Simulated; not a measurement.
Consider a crystal of MgNb2O5 in space group Pmmn (No. 59), with Mg on 2b; Nb on 4e; O on 4e, 2a and 4e. The guess for MgNb2O5 was proposed by analogy with related compounds.

Method: DFT PBE, scalar-relativistic, plane waves, PAW. Cutoff 420 eV, Γ-centred mesh, Gaussian smearing, no spin polarisation.

Formation energies are uncorrected and refer to the elements' standard structures at the same level (O₂ as a molecule).

Q: Predict the relaxed structure.

A:

Space group Pmmn:1 (No. 59). a = 3.586 Å, b = 12.160 Å, c = 4.901 Å, α = 90.00°, β = 90.00°, γ = 90.00°
```csv
atom,site,symmetry,x,y,z
Mg,2b,mm2,0.0000,0.5000,0.8733
Nb,4e,m..,0.5000,0.3436,0.4585
O,4e,m..,0.5000,0.3887,0.1097
O,2a,mm2,0.5000,0.5000,0.6249
O,4e,m..,0.0000,0.6641,0.6400
```

Mg is surrounded by 2 O at 2.17 Å, 2 O at 2.30 Å, 4 O at 2.53 Å and 4 Nb at 3.31 Å; Nb has 1 O at 1.79 Å, 3 O at 2.00–2.07 Å, 1 O at 2.24 Å, 2 Nb at 2.93 Å, 1 O at 3.24 Å and 2 Mg at 3.31 Å; O on a site of symmetry m is surrounded by 1 Nb at 1.79 Å and 2 Mg at 2.53 Å; around O on a site of symmetry mm2 lie 2 Nb at 2.07 Å and 2 Mg at 2.17 Å; 1 more site not described. Another local minimum with the same sites may exist.

Q: Where does its energy lie, and is it a metal?

A: The formation energy is −2.36 eV/atom and the gap on the 8×4×6 mesh of the 16-atom cell is 0 eV (the bands overlap slightly).

The last run used Gaussian smearing of 0.10 eV. The zero gap may come from the functional, which often closes small gaps, or the cell may be a true semimetal. Symmetry constrained the relaxation, so the result can be a saddle point. Another cell of the same search, in Cmcm, lies 159 meV/atom lower, so this cell isn't the stable form at this level.

Wall time of the runs with 16 atoms in the input, where recorded: PBE single point, 68 s; PBE cell relaxation (3 runs), 1.7 to 21 min each. They ran on one thread of Intel Xeon Platinum 8259CL (Skylake/Cascade Lake). Launch command: `dft run input.yaml --threads 1 --pin off --max-ram 2560MiB --backend cpu --events-out ev --progress --plain --runs-dir out`. This isn't a like-for-like benchmark. The hosts were shared, and the program was a development build.
